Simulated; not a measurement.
Method: DFT PBE, scalar-relativistic, plane waves, PAW. Several structures of ScAl2As3 were relaxed, and the powder pattern of one of them was computed from 10° to 70° in 2θ (λ = 1.5406 Å; lines under 1 % are left out).

Cu Kα1 powder pattern (kinematic, no thermal factors).
| 2θ (°) | relative intensity |
| --- | --- |
| 17.54 | 2 |
| 25.73 | 11 |
| 26.45 | 35 |
| 27.22 | 100 |
| 31.31 | 81 |
| 37.23 | 12 |
| 44.37 | 58 |
| 45.36 | 62 |
| 52.40 | 23 |
| 52.88 | 1 |
| 53.28 | 30 |
| 53.71 | 15 |
| 54.45 | 4 |
| 56.15 | 15 |
| 60.08 | 3 |
| 65.33 | 18 |

Question: Which structure gives it?
A.

```
Sc Al As
1.0
     5.58928    0.00000    0.00000
    -2.79464    4.84046    0.00000
     0.00000    0.00000    4.55156
Sc Al As
1 2 3
Cartesian
  0.0000 0.0000 2.2758
  0.0000 3.2270 2.2758
  2.7946 1.6135 2.2758
  2.7946 0.0000 0.0000
  -1.3973 2.4202 0.0000
  1.3973 2.4202 0.0000
```

B.

```
Sc Al As
1.0
     3.99517    0.00000    0.00000
    -1.99759    3.45992    0.00000
     0.00000    0.00000   10.10221
Sc Al As
1 2 3
Direct
  0.00000 0.00000 0.05988
  0.00000 0.00000 0.75228
  0.33333 0.66667 0.42377
  0.66667 0.33333 0.85925
  0.00000 0.00000 0.51071
  0.33333 0.66667 0.18411
```

C.

```
Sc Al As
1.0
    -1.88134    2.73423    5.67911
     1.88134   -2.73423    5.67911
     1.88134    2.73423   -5.67911
Sc Al As
1 2 3
Direct
  0.00000 0.00000 0.00000
  0.33431 0.33431 0.00000
  0.66569 0.66569 0.00000
  0.17647 0.67647 0.50000
  0.82353 0.32353 0.50000
  0.50000 0.00000 0.50000
```

Answer: B. Its strongest line, at 2θ = 27.22°, has d = λ/(2 sin θ) = 3.273 Å and is the (1 0 1) reflection of the conventional P3m1 cell with a = 3.995 Å, c = 10.102 Å. The others have their strongest lines at 42.3° (A); 33.6° (C).

The cells needn't be stable.
